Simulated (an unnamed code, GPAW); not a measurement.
**Ballistic transport through ethane-1,2-diamine between two Cu chains, from relaxation to T(E)**

Wanted: T(E) of ethane-1,2-diamine between two Cu chains at a relaxed geometry in two programs, beside the unrelaxed structure.

Method: unnamed-code plane waves; relaxation of the junction with the lead ends held, in the first sound run; inputs show where later runs differ, in GPAW 26.7.0 and the unnamed code.

### Step 1. Set-up

The cell holds 24 atoms: 12 Cu, 2 N, 8 H and 2 C. Its edges and angles: a = 9.048 Å, b = 9.000 Å, c = 32.554 Å, α = 90.0°, β = 90.0°, γ = 90.0°. Regions: left lead, 6 atoms (6 Cu); channel, 12 atoms (2 N, 8 H and 2 C); right lead, 6 atoms (6 Cu). Vacuum lies along a and b. The structure is stacked along c, and the current runs across the ab planes.

### Step 2. Relaxing the atoms

Transmission follows bond lengths closely, so the atoms between the held lead ends are relaxed first, from a slightly shaken start that lets symmetry break.

The input, input.yaml:

```yaml
crystal:
  lattice:
    - [9.0476031234, 0.0, 0.0]
    - [0.0, 9.0, 0.0]
    - [0.0, 0.0, 32.5539938914]
  atoms:
    - { symbol: Cu, position: [0.5, 0.5, 0.0353259266] }
    - { symbol: Cu, position: [0.5, 0.5, 0.1059777799] }
    - { symbol: Cu, position: [0.5, 0.5, 0.1766296332] }
    - { symbol: Cu, position: [0.5, 0.5, 0.2472814865] }
    - { symbol: Cu, position: [0.5044788016, 0.5011436353, 0.3168615909] }
    - { symbol: Cu, position: [0.4993796617, 0.4988684513, 0.3883753788] }
    - { symbol: "N", position: [0.4283346799, 0.4957366185, 0.4464244126] }
    - { symbol: H, position: [0.3554714982, 0.5897718059, 0.4492956997] }
    - { symbol: H, position: [0.3614130648, 0.4072958484, 0.4501085617] }
    - { symbol: H, position: [0.6078155309, 0.5947746216, 0.4750532855] }
    - { symbol: H, position: [0.6038483864, 0.4034932562, 0.473777861] }
    - { symbol: C, position: [0.5373791508, 0.4940991942, 0.4795556427] }
    - { symbol: C, position: [0.4651157899, 0.5045237294, 0.5208002419] }
    - { symbol: H, position: [0.3864535871, 0.5933927645, 0.524762132] }
    - { symbol: H, position: [0.3999071102, 0.4039542442, 0.5261947133] }
    - { symbol: H, position: [0.6378774358, 0.4078276804, 0.5512147637] }
    - { symbol: H, position: [0.6446662866, 0.5885181519, 0.5512538387] }
    - { symbol: "N", position: [0.5790195558, 0.497091419, 0.5544361991] }
    - { symbol: Cu, position: [0.4955420551, 0.4992142275, 0.6121791645] }
    - { symbol: Cu, position: [0.5039542322, 0.4953609332, 0.6797395335] }
    - { symbol: Cu, position: [0.5, 0.5, 0.7527185135] }
    - { symbol: Cu, position: [0.5, 0.5, 0.8233703668] }
    - { symbol: Cu, position: [0.5, 0.5, 0.8940222201] }
    - { symbol: Cu, position: [0.5, 0.5, 0.9646740734] }
kpoints:
  mp_grid: { grid: [1, 1, 3] }
hamiltonian:
  xc: pbe
scf:
  occupations: { method: fermi_dirac, width: 0.1 }
relax:
  f_tol: 0.03
  max_steps: 80
  constraints: [{ sites: [0, 1, 2, 3, 20, 21, 22, 23] }]
```

Launch:

```sh
$ dft run input.yaml --threads 4 --pin off --max-ram 8192MiB --backend cpu --events-out ev --progress --plain --runs-dir out
```

Numbers of over 12 decimals in the logs are rounded to 6 here.

Log:

```text
Engine: dft, aarch64-unknown-linux-gnu
Pseudopotentials: kind: paw
Pseudopotential: Cu, paw, valence charge 19, recommended cutoff 420 eV (normal), Cu.paw
Pseudopotential: N, paw, valence charge 5, recommended cutoff 420 eV (normal), N.paw
Pseudopotential: H, paw, valence charge 1, recommended cutoff 420 eV (normal), H.paw
Pseudopotential: C, paw, valence charge 4, recommended cutoff 420 eV (normal), C.paw
Functional definition: PBE
  parameter kappa = 0.804
  parameter beta = 0.066725
  exchange = pbe_x(kappa = kappa, mu = beta*pi^2/3)
  correlation = pbe_c(beta = beta)
Crystal: 24 atoms, lattice volume = 2650.821 Å³
Basis set: ecut = 420 eV, 51741 PW (Γ), exchange–correlation on 128×128×450 points (8 copies of the dense FFT grid, shifted against one another)
Bands: 153, of which v1, the nominal top of the filled ones, is band 127 counted from 1 (126 counted from 0)
Symmetry: 1 space group operations
Space group: P1 (ITA 1), of the structure as read, at distance tolerance 1.4e-4 Å
k-points: 2 of 3 (time reversal used)
Non-local potential: Cu, projectors of the file, l = 0: 3, l = 1: 2, l = 2: 3, l = 3: 1
Non-local potential: N, projectors of the file, l = 0: 2, l = 1: 2, l = 2: 1
Non-local potential: H, projectors of the file, l = 0: 2, l = 1: 1
Non-local potential: C, projectors of the file, l = 0: 2, l = 1: 2, l = 2: 1
PAW form: soft (Blöchl's): semilocal exchange-correlation on the pseudo side does not see the compensation charge
PAW one-centre angular grid: Cu, 590 points (default); XC on 64 Gauss nodes
PAW one-centre angular grid: N, 110 points (default); XC on 64 Gauss nodes
PAW one-centre angular grid: H, 110 points (default); XC on 64 Gauss nodes
PAW one-centre angular grid: C, 110 points (default); XC on 64 Gauss nodes
Initial density: superposition of atomic densities (neutral atoms: chi_scale 0, normalization atom), corrected by the library's trained network
Initial wavefunctions: pseudopotential atomic-orbital guess
Functional: x = pbe(κ = 0.804, μ = 0.219515), c = pbe(β = 0.066725)
SCF iter   1: F=—  HF=-80877.860671 eV  |F-HF|=—  |Δ(HF+E_count)|=         —  Δρ=3.63e-3  dr2=2.91e0  ethr=1.77e-3  ⟨swp⟩=8.5  Hψ=1360  notcnv=0  defer=6
preconditioner: auto → LDOS  [insulator: Δε(μ)=0.343 eV  Ē_g=5.979 eV  σ=0.100 eV  W_gap=0.65  n_scr=294 (ndim 8)  ℏωp=9.1 eV  f_vac=0.790  D(μ)=8.75/eV (n_scr^D=20)  ε∞_Penn≈3.3  β→1.0]
SCF iter   2: F=—  HF=-80877.576928 eV  |F-HF|=—  |Δ(HF+E_count)|=   2.84e-1  Δρ=8.45e-3  dr2=1.60e0  ethr=1.15e-3  ⟨swp⟩=4.0  Hψ=546  notcnv=0  defer=29
SCF iter   3: F=—  HF=-80877.528227 eV  |F-HF|=—  |Δ(HF+E_count)|=   4.87e-2  Δρ=6.45e-3  dr2=7.07e-1  ethr=6.30e-4  ⟨swp⟩=3.0  Hψ=658  notcnv=0  defer=19
SCF iter   4: F=—  HF=-80877.422051 eV  |F-HF|=—  |Δ(HF+E_count)|=   1.06e-1  Δρ=1.33e-3  dr2=5.12e-2  ethr=2.78e-4  ⟨swp⟩=2.0  Hψ=500  notcnv=0  defer=23
SCF iter   5: F=—  HF=-80877.420302 eV  |F-HF|=—  |Δ(HF+E_count)|=   1.75e-3  Δρ=6.02e-4  dr2=8.08e-3  ethr=2.02e-5  ⟨swp⟩=2.0  Hψ=483  notcnv=0  defer=23
SCF iter   6: F=—  HF=-80877.420708 eV  |F-HF|=—  |Δ(HF+E_count)|=   4.07e-4  Δρ=1.91e-4  dr2=1.01e-3  ethr=3.18e-6  ⟨swp⟩=2.0  Hψ=426  notcnv=0  defer=25
SCF iter   7: F=—  HF=-80877.421127 eV  |F-HF|=—  |Δ(HF+E_count)|=   4.18e-4  Δρ=1.12e-4  dr2=4.20e-4  ethr=3.96e-7  ⟨swp⟩=2.0  Hψ=537  notcnv=0  defer=25
SCF iter   8: F=—  HF=-80877.421290 eV  |F-HF|=—  |Δ(HF+E_count)|=   1.63e-4  Δρ=9.78e-5  dr2=2.53e-4  ethr=1.65e-7  ⟨swp⟩=2.0  Hψ=405  notcnv=0  defer=25
SCF iter   9: F=—  HF=-80877.421328 eV  |F-HF|=—  |Δ(HF+E_count)|=   3.82e-5  Δρ=3.78e-5  dr2=4.25e-5  ethr=9.97e-8  ⟨swp⟩=2.0  Hψ=403  notcnv=0  defer=25
SCF iter  10: F=-80877.421378 eV  HF=-80877.421355 eV  |F-HF|=2.32e-5  |Δ(HF+E_count)|=   2.63e-5  Δρ=2.48e-5  dr2=1.66e-5  ethr=8.86e-9  ⟨swp⟩=4.0  Hψ=809  notcnv=0
SCF 1 converged in 10 iterations: F = -80877.421378 eV  dr2 = 1.66e-5
  greatest PAW one-centre occupation: 1.000 electrons in one spin orbital (limit 2), on the Cu atom at site 20 (counted from 0), in its partial waves of l = 0
relax step   1: F+E_penalty+E_count = -80877.42137786 eV  Δ(F+E_penalty+E_count) = +0.000e0 eV  max|allowed force component| = 3.512e0 eV/Å  Δτ_max = 0.0000 Å  (10 SCF iters, dr2 threshold 2.25e-5 eV, accepted)
Initial density: handed on by an earlier stage of this run
Initial wavefunctions: those handed on with the density
iter 1 solved again at ethr=7.37e-5 eV; its pass at ethr=3.10e-3 eV (dr2=1.87e-1 eV) is discarded
SCF iter   1: F=—  HF=-80877.869255 eV  |F-HF|=—  |Δ(HF+E_count)|=         —  Δρ=3.98e-3  dr2=1.84e-1  ethr=7.37e-5  ⟨swp⟩=2.0  Hψ=1027  notcnv=0  defer=19
preconditioner: auto → LDOS  [metal: Δε(μ)=0.267 eV  Ē_g=5.263 eV  σ=0.100 eV  W_gap=0.50  n_scr=294 (ndim 8)  ℏωp=9.0 eV  f_vac=0.794  D(μ)=12.18/eV (n_scr^D=36)  β→1.0]
SCF iter   2: F=—  HF=-80877.863232 eV  |F-HF|=—  |Δ(HF+E_count)|=   6.02e-3  Δρ=2.51e-3  dr2=1.23e-1  ethr=7.26e-5  ⟨swp⟩=3.0  Hψ=568  notcnv=0  defer=19
SCF iter   3: F=—  HF=-80877.852636 eV  |F-HF|=—  |Δ(HF+E_count)|=   1.06e-2  Δρ=2.69e-3  dr2=1.22e-1  ethr=4.83e-5  ⟨swp⟩=3.0  Hψ=576  notcnv=0  defer=19
SCF iter   4: F=—  HF=-80877.834939 eV  |F-HF|=—  |Δ(HF+E_count)|=   1.77e-2  Δρ=9.58e-4  dr2=1.70e-2  ethr=4.82e-5  ⟨swp⟩=2.0  Hψ=444  notcnv=0  defer=19
SCF iter   5: F=—  HF=-80877.832169 eV  |F-HF|=—  |Δ(HF+E_count)|=   2.77e-3  Δρ=2.85e-4  dr2=1.43e-3  ethr=6.70e-6  ⟨swp⟩=2.0  Hψ=356  notcnv=0  defer=19
SCF iter   6: F=—  HF=-80877.832032 eV  |F-HF|=—  |Δ(HF+E_count)|=   1.37e-4  Δρ=7.32e-5  dr2=1.26e-4  ethr=5.62e-7  ⟨swp⟩=2.0  Hψ=517  notcnv=0  defer=19
SCF iter   7: F=-80877.832070 eV  HF=-80877.832048 eV  |F-HF|=2.17e-5  |Δ(HF+E_count)|=   1.60e-5  Δρ=1.87e-5  dr2=9.99e-6  ethr=3.94e-8  ⟨swp⟩=2.0  Hψ=1081  notcnv=0
SCF 2 converged in 7 iterations: F = -80877.832070 eV  dr2 = 9.99e-6
  greatest PAW one-centre occupation: 1.000 electrons in one spin orbital (limit 2), on the Cu atom at site 2 (counted from 0), in its partial waves of l = 0
relax step   2: F+E_penalty+E_count = -80877.83206988 eV  Δ(F+E_penalty+E_count) = -4.107e-1 eV  max|allowed force component| = 1.037e0 eV/Å  Δτ_max = 0.0955 Å  (7 SCF iters, dr2 threshold 1.00e-4 eV, accepted)
SCF iter   1: F=—  HF=-80878.020681 eV  |F-HF|=—  |Δ(HF+E_count)|=         —  Δρ=5.09e-3  dr2=4.70e-1  ethr=1.23e-3  ⟨swp⟩=4.5  Hψ=691  notcnv=0  defer=19
preconditioner: auto → LDOS  [insulator: Δε(μ)=0.274 eV  Ē_g=5.249 eV  σ=0.100 eV  W_gap=0.51  n_scr=294 (ndim 8)  ℏωp=9.0 eV  f_vac=0.794  D(μ)=12.13/eV (n_scr^D=36)  ε∞_Penn≈3.9  β→1.0]
[...]
relax step  12: F+E_penalty+E_count = -80878.20713558 eV  Δ(F+E_penalty+E_count) = -2.461e-3 eV  max|allowed force component| = 6.941e-2 eV/Å  Δτ_max = 0.1397 Å  (9 SCF iters, dr2 threshold 3.18e-6 eV, accepted)
relax step  13: F+E_penalty+E_count = -80878.20948472 eV  Δ(F+E_penalty+E_count) = -2.349e-3 eV  max|allowed force component| = 5.605e-2 eV/Å  Δτ_max = 0.1299 Å  (9 SCF iters, dr2 threshold 3.67e-6 eV, accepted)
relax step  14: F+E_penalty+E_count = -80878.21147753 eV  Δ(F+E_penalty+E_count) = -1.993e-3 eV  max|allowed force component| = 2.997e-2 eV/Å  Δτ_max = 0.1605 Å  (10 SCF iters, dr2 threshold 2.05e-6 eV, accepted)
relax step  15: F+E_penalty+E_count = -80878.21147806 eV  Δ(F+E_penalty+E_count) = -5.350e-7 eV  max|allowed force component| = 2.996e-2 eV/Å  Δτ_max = 0.0000 Å  (4 SCF iters, accepted)
relax step  16: F+E_penalty+E_count = -80878.21270834 eV  Δ(F+E_penalty+E_count) = -1.230e-3 eV  max|allowed force component| = 4.082e-2 eV/Å  Δτ_max = 0.1951 Å  (12 SCF iters, accepted)
relax step  17: F+E_penalty+E_count = -80878.21357408 eV  Δ(F+E_penalty+E_count) = -8.657e-4 eV  max|allowed force component| = 3.915e-2 eV/Å  Δτ_max = 0.0475 Å  (7 SCF iters, dr2 threshold 1.67e-6 eV, accepted)
relax step  18: F+E_penalty+E_count = -80878.21445642 eV  Δ(F+E_penalty+E_count) = -8.823e-4 eV  max|allowed force component| = 2.663e-2 eV/Å  Δτ_max = 0.0569 Å  (8 SCF iters, dr2 threshold 1.41e-6 eV, accepted)
relax step  19: F+E_penalty+E_count = -80878.21445666 eV  Δ(F+E_penalty+E_count) = -2.407e-7 eV  max|allowed force component| = 2.662e-2 eV/Å  Δτ_max = 0.0000 Å  (4 SCF iters, accepted)
relax step  20: F+E_penalty+E_count = -80878.21514627 eV  Δ(F+E_penalty+E_count) = -6.896e-4 eV  max|allowed force component| = 1.455e-2 eV/Å  Δτ_max = 0.1182 Å  (11 SCF iters, accepted)
SCF iter   1: F=—  HF=-80878.227800 eV  |F-HF|=—  |Δ(HF+E_count)|=         —  Δρ=2.14e-3  dr2=5.30e-2  ethr=2.16e-4  ⟨swp⟩=4.0  Hψ=770  notcnv=0  defer=19
preconditioner: auto → LDOS  [insulator: Δε(μ)=0.317 eV  Ē_g=5.230 eV  σ=0.100 eV  W_gap=0.60  n_scr=294 (ndim 8)  ℏωp=9.0 eV  f_vac=0.792  D(μ)=10.17/eV (n_scr^D=28)  ε∞_Penn≈3.9  β→1.0]
SCF iter   2: F=—  HF=-80878.222709 eV  |F-HF|=—  |Δ(HF+E_count)|=   5.09e-3  Δρ=8.54e-4  dr2=2.22e-2  ethr=2.09e-5  ⟨swp⟩=3.0  Hψ=614  notcnv=0  defer=19
SCF iter   3: F=—  HF=-80878.216741 eV  |F-HF|=—  |Δ(HF+E_count)|=   5.97e-3  Δρ=7.02e-4  dr2=8.12e-3  ethr=8.75e-6  ⟨swp⟩=3.0  Hψ=571  notcnv=0  defer=19
SCF iter   4: F=—  HF=-80878.215450 eV  |F-HF|=—  |Δ(HF+E_count)|=   1.29e-3  Δρ=2.99e-4  dr2=1.54e-3  ethr=3.20e-6  ⟨swp⟩=2.0  Hψ=543  notcnv=0  defer=19
SCF iter   5: F=—  HF=-80878.215190 eV  |F-HF|=—  |Δ(HF+E_count)|=   2.60e-4  Δρ=9.61e-5  dr2=1.61e-4  ethr=6.06e-7  ⟨swp⟩=2.0  Hψ=439  notcnv=0  defer=19
SCF iter   6: F=—  HF=-80878.215252 eV  |F-HF|=—  |Δ(HF+E_count)|=   6.19e-5  Δρ=2.87e-5  dr2=1.47e-5  ethr=6.35e-8  ⟨swp⟩=2.0  Hψ=505  notcnv=0  defer=19
SCF iter   7: F=—  HF=-80878.215385 eV  |F-HF|=—  |Δ(HF+E_count)|=   1.34e-4  Δρ=1.35e-5  dr2=3.71e-6  ethr=5.77e-9  ⟨swp⟩=2.0  Hψ=537  notcnv=0  defer=19
SCF iter   8: F=—  HF=-80878.215386 eV  |F-HF|=—  |Δ(HF+E_count)|=   2.36e-7  Δρ=5.78e-6  dr2=9.14e-7  ethr=1.46e-9  ⟨swp⟩=2.0  Hψ=424  notcnv=0  defer=19
SCF iter   9: F=—  HF=-80878.215386 eV  |F-HF|=—  |Δ(HF+E_count)|=   5.47e-8  Δρ=2.49e-6  dr2=2.31e-7  ethr=3.60e-10  ⟨swp⟩=2.0  Hψ=425  notcnv=0  defer=19
SCF iter  10: F=-80878.215386 eV  HF=-80878.215386 eV  |F-HF|=1.44e-8  |Δ(HF+E_count)|=  3.93e-10  Δρ=1.38e-6  dr2=4.90e-8  ethr=3.94e-11  ⟨swp⟩=4.0  Hψ=944  notcnv=0
SCF 21 converged in 10 iterations: F = -80878.215386 eV  dr2 = 4.90e-8
relax step  21: F+E_penalty+E_count = -80878.21538555 eV  Δ(F+E_penalty+E_count) = -2.393e-4 eV  max|allowed force component| = 1.596e-2 eV/Å  Δτ_max = 0.0781 Å  (10 SCF iters, accepted)
SCF converged after 10 iterations
Free energy (F): -80878.215386 eV
Harris-Foulkes:  -80878.215386 eV  (|F-HF|=1.44e-8)
Internal energy: -80877.827306 eV  (E = F + TS)
E sigma→0 (E₀):  -80878.021346 eV
Entropy (-TS):   -0.388080 eV (-16.170 meV/atom)
Fermi energy:    -2.957899 eV
--- Per-component energies (eV) ---
  E_band       = -8768.389821
  E_kinetic    = 4154.856763
  E_local      = -124543.222089  (includes V_loc(G=0)·N_el)
  E_nonlocal   = 4958.234046
  E_hartree    = 57021.250633
  E_xc         = -1319.259530
  E_vxc        = -1690.203105  (∫ρ·V_xc dr)
  E_paw        = -20526.118049  (= ΣΔE_a)
  E_vpaw       = -5690.523224  (= ΣTr[D̂ρ^β])
  E_aug_tail   = -0.007287  (compensation charges beyond the density's cutoff)
  E_ewald      = -623.561793
  E_smearing   = -0.388080  (= −TS)
  E_closure    = 0.000000  (closes the sum)
  Σ components = -80878.215386   (vs F -80878.215386, Δ=0.00e0)
--- Forces (eV/Å), atoms counted from 1 ---
  atom   1  Cu     0.00011064     0.00125825     0.05692572
  atom   2  Cu     0.01296501     0.00063256    -0.08317512
  atom   3  Cu     0.06206366    -0.00143595     0.15715551
  atom   4  Cu    -0.07545147    -0.00388907     0.30564989
  atom   5  Cu    -0.00721439     0.00085723     0.00364240
  atom   6  Cu     0.01200446     0.00158454    -0.00723993
  atom   7  N     -0.00553077     0.00065553     0.01218994
  atom   8  H      0.00048397    -0.00142548    -0.00036383
  atom   9  H     -0.00105498     0.00102267     0.00150308
  atom  10  H     -0.00036459     0.00026576    -0.00148655
  atom  11  H     -0.00041371     0.00070201    -0.00103491
  atom  12  C     -0.00116863    -0.00025830    -0.00522990
  atom  13  C      0.00220600     0.00105694     0.00396925
  atom  14  H     -0.00061888     0.00041677     0.00069505
  atom  15  H     -0.00067706    -0.00119504     0.00150660
  atom  16  H     -0.00214134    -0.00031160     0.00295769
  atom  17  H     -0.00301489    -0.00226523     0.00006169
  atom  18  N      0.00510120     0.00584254    -0.01596306
  atom  19  Cu    -0.00023999    -0.00110340     0.00552646
  atom  20  Cu     0.00084385     0.00060212     0.00014268
  atom  21  Cu     0.07341206     0.02039922    -0.30652279
  atom  22  Cu    -0.05822487    -0.02091256    -0.15699907
  atom  23  Cu    -0.01268745    -0.00357260     0.08298827
  atom  24  Cu    -0.00048773     0.00114786    -0.05686938
  max |Σ_I F_I| component: 9.99e-5 eV/Å
--- Relaxed structure (21 steps of the walk, 21 accepted, 0 SCFs on fresh bases) ---
  F+E_penalty+E_count = -80878.21538555 eV   max|allowed force component| = 1.596e-2 eV/Å
  atoms:
    - { symbol: Cu, position: [0.5, 0.500000, 0.035326] }
    - { symbol: Cu, position: [0.5, 0.500000, 0.105978] }
    - { symbol: Cu, position: [0.5, 0.500000, 0.176630] }
    - { symbol: Cu, position: [0.5, 0.500000, 0.247281] }
    - { symbol: Cu, position: [0.601833, 0.497625, 0.315260] }
    - { symbol: Cu, position: [0.521723, 0.491191, 0.382759] }
    - { symbol: N, position: [0.447222, 0.479312, 0.442397] }
    - { symbol: H, position: [0.364316, 0.557016, 0.443292] }
    - { symbol: H, position: [0.395299, 0.378027, 0.443303] }
    - { symbol: H, position: [0.597319, 0.605190, 0.477204] }
    - { symbol: H, position: [0.630852, 0.411887, 0.477181] }
    - { symbol: C, position: [0.543210, 0.496113, 0.479328] }
    - { symbol: C, position: [0.460562, 0.481545, 0.520609] }
    - { symbol: H, position: [0.372887, 0.565730, 0.522749] }
    - { symbol: H, position: [0.406492, 0.372450, 0.522727] }
    - { symbol: H, position: [0.639511, 0.420799, 0.556638] }
    - { symbol: H, position: [0.608262, 0.599708, 0.556693] }
    - { symbol: N, position: [0.556462, 0.498342, 0.557557] }
    - { symbol: Cu, position: [0.481641, 0.484681, 0.617140] }
    - { symbol: Cu, position: [0.404360, 0.465526, 0.684692] }
    - { symbol: Cu, position: [0.5, 0.500000, 0.752719] }
    - { symbol: Cu, position: [0.5, 0.500000, 0.823370] }
    - { symbol: Cu, position: [0.5, 0.500000, 0.894022] }
    - { symbol: Cu, position: [0.5, 0.500000, 0.964674] }
```

It took 7.6 min on 4 threads of Arm Neoverse V1, shared host; peak memory 3.5 GiB; 30 min of CPU time.

The steps of the relaxation:

| step | energy less that of the first step (eV) | largest force component (eV/Å) |
| --- | --- | --- |
| 1 | 0.0000 | 3.5122 |
| 2 | -0.4107 | 1.0374 |
| 3 | -0.5197 | 0.4782 |
| 4 | -0.6277 | 0.2137 |
| 5 | -0.6923 | 0.2641 |
| 6 | -0.7429 | 0.1218 |
| 7 | -0.7628 | 0.0975 |
| 8 | -0.7709 | 0.0568 |
| 9 | -0.7753 | 0.0845 |
| 10 | -0.7796 | 0.0739 |
| 11 | -0.7833 | 0.0646 |
| 12 | -0.7858 | 0.0694 |
| 13 | -0.7881 | 0.0561 |
| 14 | -0.7901 | 0.0300 |
| 15 | -0.7901 | 0.0300 |
| 16 | -0.7913 | 0.0408 |
| 17 | -0.7922 | 0.0392 |
| 18 | -0.7931 | 0.0266 |
| 19 | -0.7931 | 0.0266 |
| 20 | -0.7938 | 0.0145 |
| 21 | -0.7940 | 0.0160 |

The atoms that moved most (Å):

| atom | dx | dy | dz | length |
| --- | --- | --- | --- | --- |
| Cu20 | -0.901 | -0.269 | 0.161 | 0.954 |
| Cu5 | 0.881 | -0.032 | -0.052 | 0.883 |
| H9 | 0.307 | -0.263 | -0.222 | 0.461 |
| H17 | -0.329 | 0.101 | 0.177 | 0.387 |
| H8 | 0.080 | -0.295 | -0.195 | 0.363 |
| H15 | 0.060 | -0.284 | -0.113 | 0.311 |
| H14 | -0.123 | -0.249 | -0.066 | 0.285 |
| Cu6 | 0.202 | -0.069 | -0.183 | 0.281 |

The relaxed structure:

```cif
data_structure
_symmetry_space_group_name_H-M 'P 1'
_symmetry_Int_Tables_number 1
_cell_length_a 9.0476
_cell_length_b 9.0000
_cell_length_c 32.5540
_cell_angle_alpha 90.000
_cell_angle_beta 90.000
_cell_angle_gamma 90.000
_cell_volume 2650.82
loop_
_atom_site_label
_atom_site_type_symbol
_atom_site_fract_x
_atom_site_fract_y
_atom_site_fract_z
_atom_site_occupancy
Cu1 Cu 0.50000 0.50000 0.03533 1
Cu2 Cu 0.50000 0.50000 0.10598 1
Cu3 Cu 0.50000 0.50000 0.17663 1
Cu4 Cu 0.50000 0.50000 0.24728 1
Cu5 Cu 0.60183 0.49763 0.31526 1
Cu6 Cu 0.52172 0.49119 0.38276 1
N7 N 0.44722 0.47931 0.44240 1
H8 H 0.36432 0.55702 0.44329 1
H9 H 0.39530 0.37803 0.44330 1
H10 H 0.59732 0.60519 0.47720 1
H11 H 0.63085 0.41189 0.47718 1
C12 C 0.54321 0.49611 0.47933 1
C13 C 0.46056 0.48154 0.52061 1
H14 H 0.37289 0.56573 0.52275 1
H15 H 0.40649 0.37245 0.52273 1
H16 H 0.63951 0.42080 0.55664 1
H17 H 0.60826 0.59971 0.55669 1
N18 N 0.55646 0.49834 0.55756 1
Cu19 Cu 0.48164 0.48468 0.61714 1
Cu20 Cu 0.40436 0.46553 0.68469 1
Cu21 Cu 0.50000 0.50000 0.75272 1
Cu22 Cu 0.50000 0.50000 0.82337 1
Cu23 Cu 0.50000 0.50000 0.89402 1
Cu24 Cu 0.50000 0.50000 0.96467 1
```

This step gave:

```yaml
free_energy: -80878.2154 eV
smearing_term_ts: 0.3881 eV
symmetry_operations: 1
```

The relaxation lowered the energy of the cell by 0.794 eV.

(Part 1 of 3 ends here.)

[Logs are printed without paths, hosts, clocks, repeated set-up lines and the standing remarks that a program may print on its own settings, such as how far it seeks lower states.]

[Hosts, paths, dates, database ids (printed as entryN), source tags and the programs' standing remarks are cut or masked in the printed files.]
